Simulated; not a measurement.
**Computed properties of TiCl₂**

```
Ti Cl
1.0
     0.00000    3.08712    3.08712
     3.08712    0.00000    3.08712
     3.08712    3.08712    0.00000
Ti Cl
1 2
Cartesian
  0.0000 0.0000 0.0000
  1.5436 1.5436 1.5436
  4.6307 4.6307 4.6307
```

Atom numbers follow the list: Ti1, Cl2, Cl3.

The cell was built from the fluorite type and relaxed in the same program, and has space group Fm-3m; it needn't be a known or the stable phase.

All numbers are computed: DFT, PBE, all-electron LAPW, scalar-relativistic; DFT, PBE, PAW with the program's default frozen-core files, scalar-relativistic.

For LAPW: a Γ-centred 12×12×12 k mesh, Fermi–Dirac smearing of 0.08 eV, basis error target 1 meV/atom, no spin polarisation. PAW takes a cutoff of 420 eV at this cell. The runs share mesh, smearing and spin set-up. Values come from LAPW unless marked.

```
Band gap                                                                                                               : none at this level of theory (metallic, semimetallic, or a small gap that the functional closes)
Density of states at the Fermi level (0.2 eV bin)                                                                      : 10.97 states/eV per cell
Löwdin charges (with 0.15 e of the cell spilling out of the atomic basis, so their sizes and signs hang on that basis) : Ti1 0.77, Cl2 -0.31 e
Bader charges (from the PAW run)                                                                                       : Ti1 +1.50, Cl2 -0.75 e
Volume per atom                                                                                                        : 19.61 Å³
Pressure at this cell                                                                                                  : 0.00 GPa
```

Timing: of two timed runs behind this (inputs of 3 atoms), the shorter needed 18 s of wall time and the longer 25 s, on one thread (processor not recorded). The program was a development build.
